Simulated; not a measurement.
All numbers below come from DFT PBE, scalar-relativistic, plane waves, PAW. Settings: cutoff 420 eV, Γ-centred meshes spaced at most about 0.3 Å⁻¹, and about 0.25 Å⁻¹ or finer for metals (2π included), Gaussian smearing. No spin polarisation.

Temperature and zero-point effects are left out.

Two forms of SnGe2N2 were relaxed alike.

A.

```yaml
crystal:
  lattice:
    - [1.82756, 1.05514, 6.91956]
    - [-1.82756, 1.05514, 6.91956]
    - [0.00000, -2.11028, 6.91956]
  atoms:
    - { symbol: Sn, position: [0.50000, 0.50000, 0.50000] }
    - { symbol: Ge, position: [0.30719, 0.30719, 0.30719] }
    - { symbol: Ge, position: [0.69281, 0.69281, 0.69281] }
    - { symbol: N, position: [0.21585, 0.21585, 0.21585] }
    - { symbol: N, position: [0.78415, 0.78415, 0.78415] }
```

B.

```yaml
crystal:
  lattice:
    - [1.55238, 0.89626, 12.94102]
    - [-1.55238, 0.89626, 12.94102]
    - [0.00000, -1.79253, 12.94102]
  atoms:
    - { symbol: Sn, position: [0.00000, 0.00000, 0.00000] }
    - { symbol: Ge, position: [0.46724, 0.46724, 0.46724] }
    - { symbol: Ge, position: [0.53276, 0.53276, 0.53276] }
    - { symbol: N, position: [0.78407, 0.78407, 0.78407] }
    - { symbol: N, position: [0.21593, 0.21593, 0.21593] }
```

**Question.** Which is lower in energy, and by how much?

**Answer.** B is lower, by 122 meV/atom. A has space group R-3m (No. 166), 16.0 Å³/atom and no gap on its mesh; B has space group R-3m (No. 166), 21.6 Å³/atom and no gap. Counting N atoms around Ge and Sn (those within 1.25 times the shortest such distance or 1.15 times the sum of covalent radii, 1.27 where that leaves under three; a plus sign parts nearer from farther groups; the shortest distance is added where it exceeds 1.18 times the sum of covalent radii), A has Sn 6, Ge 1 and B has Sn 6+6 from 4.9 Å, Ge 3. A holds Ge–Ge nets (shortest 2.37 Å); B holds Ge–Ge pairs (shortest 2.54 Å). Even the lower one lies +0.26 eV/atom against the reference forms of the elements (uncorrected), so neither is stable at this level. Both come from invented guesses. The lowest form computed isn't among them: it has space group P-6m2 (No. 187), 21.6 Å³/atom and lies 8 meV/atom below the best shown.

Weakly bound directions are ill-defined at this level, which has no dispersion term (R-3m at 21.6 Å³/atom), and this can change margins and order among such cells. Cells relaxed within their symmetry can be saddle points. Some candidate types were left out of the draw beforehand, so a known form may be missing.
